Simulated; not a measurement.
# Be started on a Ti site in cubic perovskite SrTiO3, 40 atoms, charge 0

All numbers come from an electronic-structure code (PAW, plane waves, no spin–orbit coupling) at the single k point (¼, ¼, ¼) without its symmetry partners. The atoms were relaxed with PBEsol in a fixed cell; other functionals are single points on those atoms unless said otherwise. The valence top and gap of the host come from its small cell on a dense mesh, with the band extrema sought between the mesh points, lined up by the mean potential, PBEsol gap 1.85 eV, r²SCAN gap 2.29 eV.

Cell: a = 7.783 Å, b = 7.783 Å, c = 7.783 Å, α = 90.00°, β = 90.00°, γ = 90.00°.

Nearest atoms after relaxation, from the placed atom (for vacancies from the middle of the vacant sites): O at 1.63 Å, O at 1.64 Å, O at 1.64 Å, O at 2.34 Å, O at 2.36 Å, O at 2.36 Å, Sr at 2.95 Å, Sr at 3.18 Å.

Chemical potentials μ are those of reference phases of the elements at zero temperature by the same functional (the usual solids, diamond for C, grey Sn, and the molecules H2, N2, O2, F2, Cl2, Br2 and S8).

```
functional  E(defect) − E(host) − Σ nμ + q·E_VBM (eV)  monopole (eV)  alignment (eV)  formation energy at E_F = VBM (eV)  moment (μB)                            wall time, shared host
    PBEsol                                       7.44           0.00            0.00                                7.44          2.0  3.7 min on 7 threads of Neoverse-V2 (relaxation)
    r²SCAN                                       8.09           0.00            0.00                                8.09          2.0                  46 s on 7 threads of Neoverse-V2
```

PBEsol tends to spread a hole over several anions where a hybrid would trap it on one, and single points on PBEsol atoms lack that distortion.

All elements are taken at their own reference at once; growth conditions shift these energies, within the limits that competing phases set.

The ideal cubic host may itself distort, and that gain is in these energies.

One k point and a cell of this size can leave errors of several tenths of an eV in such numbers.
